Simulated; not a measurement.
Relaxed sheet of TaTeS (a trial structure of the 1T type), cell area A = 10.587 Å²:

```
Ta S Te
1.0
     3.49646    0.00000    0.00000
    -1.74823    3.02802    0.00000
     0.00000    0.00000   32.00000
Ta S Te
1 1 1
Direct
  0.00000 0.00000 0.50552
  0.33333 0.66667 0.54973
  0.66667 0.33333 0.44474
```

Theory: DFT PBE+D3(BJ), scalar-relativistic, plane waves, PAW. Settings: cutoff 420 eV, Γ-centred mesh 15×15×1 on the computed 3-atom cell, Gaussian smearing of 0.10 eV; no spin polarisation. No periodic images along c.

Under biaxial strain, atoms relaxed, stress positive in compression; ΔE is the free energy at this smearing, of which the stress is the derivative:

```
strain (%)  σxx (N/m)  σyy (N/m)  ΔE (meV/cell) thickness (Å)
        -2      2.042      2.042          26.77          3.428
        +2     -1.860     -1.860          25.70          3.296
```

Question: Which in-plane elastic constants follow from the stresses?

Answer: With εxx = εyy = ε the tension along x is (C11 + C12)ε. The central difference gives C11 + C12 = (2.042 − (-1.860))/0.04 = 97.5 N/m and C22 + C12 = 97.5 N/m. The layer modulus for a change of area, (C11 + C22 + 2C12)/4, is 48.8 N/m.

Question: Do the energies agree?

Answer: The second difference [ΔE(−ε) + ΔE(+ε)]/(A·ε²) = (26.77 + 25.70) meV/(10.587 Å² × 0.0004) × 16.02 N/m per eV/Å² = 198.5 N/m should equal C11 + C22 + 2C12 = 195.1 N/m; they differ by 1.7 %, so the two routes agree. The stress in compression and in tension differ in size because of the third-order constants.

Question: The unstrained thickness between the outer atoms is 3.360 Å. How does it respond?

Answer: d ln t/dε = (3.296 − 3.428)/(3.360 × 0.04) = -0.98: the sheet thins as it is stretched, as its bonds turn towards the plane.

Spin polarisation was left out, and a magnetic state may lie lower.

Wall time of the runs with 3 atoms in the input, where recorded: PBE+D3(BJ) relaxation (5 runs), 1.8 to 2.3 min each; PBE+D3(BJ) cell relaxation, 2.6 min. They ran on one thread (processor not recorded). This isn't a like-for-like benchmark. The program was a development build.
